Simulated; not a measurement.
# LiAg: the cost of one run

Computed with an electronic-structure code (DFT LDA, scalar-relativistic, plane waves, PAW, unless a step's input says otherwise).

## (1) The system as given

Symmetry: Pm-3m, No. 221, cubic system. The conventional cell has a = 3.168 Å, b = 3.168 Å, c = 3.168 Å, α = 90.00°, β = 90.00°, γ = 90.00°. Li (site symmetry m-3m) is surrounded by 8 Ag at 2.74 Å. Ag (site symmetry m-3m) has 8 Li at 2.74 Å as nearest neighbours.

As a file:

```cif
data_structure
_symmetry_space_group_name_H-M 'P 1'
_symmetry_Int_Tables_number 1
_cell_length_a 3.1680
_cell_length_b 3.1680
_cell_length_c 3.1680
_cell_angle_alpha 90.000
_cell_angle_beta 90.000
_cell_angle_gamma 90.000
_cell_volume 31.79
loop_
_atom_site_label
_atom_site_type_symbol
_atom_site_fract_x
_atom_site_fract_y
_atom_site_fract_z
_atom_site_occupancy
Li1 Li 0.00000 0.00000 0.00000 1
Ag1 Ag 0.50000 0.50000 0.50000 1
```

The structure comes from the Crystallography Open Database.

(A quick probe on a coarse mesh, which set the mesh and smearing, is not shown.)

## (3) Full relaxation

Input file input.yaml:

```yaml
crystal:
  lattice:
    - [3.168, 0.0, 0.0]
    - [0.0, 3.168, 0.0]
    - [0.0, 0.0, 3.168]
  atoms:
    - { symbol: Li, position: [0.0, 0.0, 0.0] }
    - { symbol: Ag, position: [0.5, 0.5, 0.5] }
basis:
  ecutwfc: 420
kpoints:
  mp_grid: { grid: [14, 14, 14] }
hamiltonian:
  xc: lda
scf:
  occupations: { method: gaussian, width: 0.1 }
output:
  forces: true
  stress: true
  eigenvalues: true
  write_density: true
  write_potential: true
  elf: true
  volumetric_format: npy
relax:
  adjacent_minimum: "off"
  f_tol: 0.005
  max_steps: 80
  cell: { stress_tol: 0.05 }
```

Run with:

```bash
> dft run input.yaml --threads 1 --pin off --max-ram 2560MiB --backend cpu --events-out ev --progress --plain --runs-dir out
```

**Question.** How long does this run take on 1 thread of Arm Neoverse N1, shared host, and how much memory does it need?

About 30 s, with a peak of 0.34 GiB.
